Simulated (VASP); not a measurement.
Wanted: the native input for a VASP 6.6.1 run.

- Task: relaxation of the atoms
- Functional: PBE
- Potentials or basis: VASP PAW PBE potentials, release 64 (V_sv, N)
- Cutoff: 520 eV
- k mesh: 11 × 11 × 1
- Occupations: methfessel-paxton, width 0.1 eV
- Spin: no spin polarisation
- Dipole correction: yes
- Atoms held fixed (from 0): [0, 4]
- Further INCAR settings: ALGO = Normal; EDIFF = 1e-07; IBRION = 2; EDIFFG = -0.02; NSW = 90

The structure of VN lies in POSCAR:

```
VN
1.0
    2.9124880100      0.0000000000      0.0000000000
    0.0000000000      2.9124880100      0.0000000000
    0.0000000000      0.0000000000     26.3833183600
V N
4 4
Selective dynamics
Direct
    0.0000000000      0.0000000000      0.3829123800  F F F
    0.5000000000      0.5000000000      0.4609707900  T T T
    0.0000000000      0.0000000000      0.5390292100  T T T
    0.5000000000      0.5000000000      0.6170876200  T T T
    0.5000000000      0.5000000000      0.3829123800  F F F
    0.0000000000      0.0000000000      0.4609707900  T T T
    0.5000000000      0.5000000000      0.5390292100  T T T
    0.0000000000      0.0000000000      0.6170876200  T T T
```

The cell was built by a generator and needn't be a form met in nature.

These files were run (other wordings do the same):

INCAR

```
ALGO = Normal
DIPOL = 0.5 0.5 0.500
EDIFF = 1E-7
EDIFFG = -0.02
ENCUT = 520
GGA = PE
IBRION = 2
IDIPOL = 3
ISIF = 2
ISMEAR = 1
KPAR = 2
LASPH = T
LCHARG = F
LDIPOL = T
LREAL = F
LWAVE = F
NELM = 120
NSW = 90
PREC = Accurate
SIGMA = 0.1
```

KPOINTS

```
k-points
0
Gamma
  11 11 1
```

Potentials or basis: VASP PAW PBE potentials, release 64 (V_sv, N).

Command:

```console
$ cat potpaw_PBE.64/V_sv/POTCAR potpaw_PBE.64/N/POTCAR > POTCAR
$ mpirun -np 2 vasp_std > vasp.out
```

It gave:

```json
{
  "Energy gained by relaxing": "47.0 meV/atom",
  "Ionic steps": "15",
  "Band gap on the k mesh": "none (metal or under the smearing width)"
}
```

Caveat: the run has no spin polarisation.

Run time: 22 min on 2 MPI ranks on AMD EPYC 9R14 (Zen 4), with other jobs on the host, peak memory 0.41 GiB a rank.
